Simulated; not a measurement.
# HfC: start and end of a relaxation

The cell of HfC is invented: 6-connected net, two elements alternating (P-6m2, No. 187). Its size is a rough estimate.

start.xyz

```xyz
2
Lattice="3.4124 0.0000 0.0000 -1.7062 2.9552 0.0000 0.0000 0.0000 3.2938" Properties=species:S:1:pos:R:3 pbc="T T T"
Hf    1.7062    0.9851    0.0000
C     0.0000    1.9702    1.6469
```

Level of theory: DFT PBE, scalar-relativistic, plane waves, PAW. Cutoff 420 eV, Gaussian smearing, Γ-centred meshes. Cell and atoms relax first on a coarse mesh and then on a finer one. In between, the cell is made exact in the group found at 0.06 Å. In metals the finer mesh still leaves noise of several meV/atom or more. The steps can't lower the symmetry of their start. No spin polarisation.

end.xyz

```xyz
2
Lattice="3.2354 0.0000 0.0000 -1.6177 2.8020 0.0000 0.0000 0.0000 2.9145" Properties=species:S:1:pos:R:3 pbc="T T T"
Hf    1.6177    0.9340    0.0000
C     0.0000    1.8680    1.4572
```

The symmetry stays P-6m2 (No. 187). The end has the tungsten carbide type. The volume per atom shrinks by 20.5 %, from 16.6 to 13.2 Å³. The shortest distance goes from 2.57 Å (Hf–C) to 2.37 Å (Hf–C). The energy falls by about 0.46 eV/atom (the start's value is from the coarse mesh).

| Property | Result |
| --- | --- |
| Volume per atom | 13.21 Å³ |
| Density | 11.97 g/cm³ |
| Energy over the elements | −0.15 eV/atom |
| Gap on the 18×18×18 mesh of the 2-atom cell | 0 eV (the bands overlap slightly) |

Formation energies are uncorrected and refer to the elements' standard structures at the same level.

The last run used Gaussian smearing of 0.10 eV. Spin–orbit coupling, which can matter for Hf, is left out. The zero gap may come from the functional, which often closes small gaps, or the cell may be a true semimetal. The reference form of C is held partly by dispersion forces, which this level lacks. A structure relaxed within its symmetry needn't be a true minimum. In all, the 4 runs took 2.2 min on 1 thread of Arm Neoverse V1, on a shared host. Another cell of HfC relaxed alike, in P6_3/mmc, lies 0.57 eV/atom lower, so this cell isn't the stable form at this level.
